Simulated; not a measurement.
PbS built on the wurtzite prototype (it has left that coordination), relaxed with r2SCAN. The symmetry is P6_3mc (No. 186, hexagonal); conventional cell a = 4.997 Å, c = 5.998 Å, 32.42 Å³ an atom. Pb has 5 S at 2.89–3.02 Å; S has 5 Pb at 2.89–3.02 Å.

The axes x, y and z are those of this cell:
```xyz
4
Lattice="4.9970 0.0000 0.0000 -2.4985 4.3276 0.0000 0.0000 0.0000 5.9977" Properties=species:S:1:pos:R:3 pbc="T T T"
Pb    0.0000    2.8850   -0.3843
Pb    2.4985    1.4425    2.6145
S     0.0000    2.8850    2.6335
S     2.4985    1.4425    5.6323
```

Unstrained: The r2SCAN gap is direct at H: 1.724 eV. The HSE06 gap is direct at H: 1.962 eV. Meshes: r2SCAN 6×6×4, HSE06 6×6×4. Strains are changes of length per length. After each strain the atoms were relaxed again with r2SCAN within the symmetry that the strain leaves, so tilts or polar shifts that break it weren't tested; points keep the names that they have in the unstrained zone. Spin-unpolarised throughout. Whether this structure exists isn't addressed.

Question: Apply epitaxial -2.72 % in the xy plane, free normal strain +0.76 %. How far does the gap move, against the unstrained cell?

Answer: r2SCAN: the gap goes from 1.724 to 1.559 eV (-0.165 eV). HSE06: the gap goes from 1.962 to 1.788 eV (-0.174 eV). The r2SCAN energy rises by 18.4 meV an atom.

Question: Apply isotropic -0.4 % on every length. How far does the gap move, against the unstrained cell?

Answer: r2SCAN: the gap goes from 1.724 to 1.706 eV (-0.018 eV). The r2SCAN energy rises by 0.6 meV an atom.

Spin-orbit coupling is left out; in compounds of Pb, Bi, Tl or Hg it can lower a gap by up to about 1 eV, split its edges or invert the bands.

The meshes of the hybrids are coarse, so their gaps aren't converged to the digits shown.

Time and hardware: 9 timed runs behind this (inputs of 4 atoms) needed 4.8 s to 6.5 min of wall time each (median 39 s), on 2 to 4 threads of Arm Neoverse N1 (where recorded). Of these: r2SCAN single point (3 runs), 4.8 to 16 s each on 2 to 4 threads; r2SCAN relaxation, 39 s on 2 threads; HSE06 single point (2 runs), 1.9 to 6.5 min each on 2 to 4 threads. Each time covers all that its run computed. Some hosts were shared with other jobs. The program was a development build.
